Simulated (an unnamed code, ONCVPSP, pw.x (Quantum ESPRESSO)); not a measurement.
**gold: does the ONCV potential hold in the solid?**

ONCVPSP 4.0.1.1 (patched build) input, shortened (lines: element, Z, core and valence counts, functional; n l f; lmax; l rc ep ncon nbas qcut; lloc lpopt rc5 dvloc0; l nproj debl; icmod fcfact rcfact), PBE, scalar-relativistic:

```
  Au 79.00   10    3        4      upf
    1    0    2.00
    2    0    2.00
    2    1    6.00
    3    0    2.00
    3    1    6.00
    3    2   10.00
    4    0    2.00
    4    1    6.00
    4    2   10.00
    4    3   14.00
    5    0    2.00
    5    1    6.00
    5    2   10.00
    2
    0    1.65    0.00    4    7    6.70
    1    1.75    0.00    4    8    9.70
    2    1.30    0.00    4    8    8.30
    4    5    1.00    2.00
    0    3    3.00
    1    2    3.20
    2    2    3.10
    3    3.75    1.15
```

In the s channel the program set the typed energies aside and used -4.295, 0.050, 3.050 Ha.

Crystal test: bcc Au in pw.x 7.5, no spin, 14³ k-points, Fermi–Dirac smearing 0.01 Ry, cutoffs 70/280 Ry. The reference is all-electron LAPW (unnamed code) with the same functional, mesh and smearing; V0 and B0 come from Birch–Murnaghan fits to the pressures at five volumes. Errors are pseudo minus all-electron; Δ is the rms difference of the E(V) curves that follow from these fits, minima aligned, over ±6 % about the mean V0. Mesh and smearing are coarse, so the numbers serve the comparison and aren't converged zero-temperature values; the lattice is a test structure that the element need not adopt.

| V (Å³/atom) | P all-electron (GPa) | P pseudo (GPa) |
| --- | --- | --- |
| 17.106 | 8.24 | 6.41 |
| 17.556 | 3.80 | 2.13 |
| 18.006 | 0.07 | -1.46 |
| 18.456 | -3.07 | -4.47 |
| 18.906 | -5.69 | -6.98 |

All-electron: a0 = 3.303 Å (V0 = 18.01 Å³/atom), B0 = 136.2 GPa.

Pseudopotential: mean pressure error (GPa): -1.54; a0 (Å): 3.290; a0 error (%): -0.37; B0 error (%): +2.9; Δ (meV/atom): 6.1.

Q: At the middle volume, how do free energy and pressure move when the wave cutoff is lowered (ecutrho kept at four times it)?

A:

```
cutoff (Ry)  shift of F (meV/atom)  shift of P (GPa)
         32                +2147.4            -96.76
         42                 +214.8            -10.16
         56                  +33.9             -0.76
```

The run at the middle volume (104 k-points, 9 iterations) took about 23 s on one core of a shared host (Intel(R) Xeon(R) Platinum 8488C, 96 threads, 372 GiB, load 40).
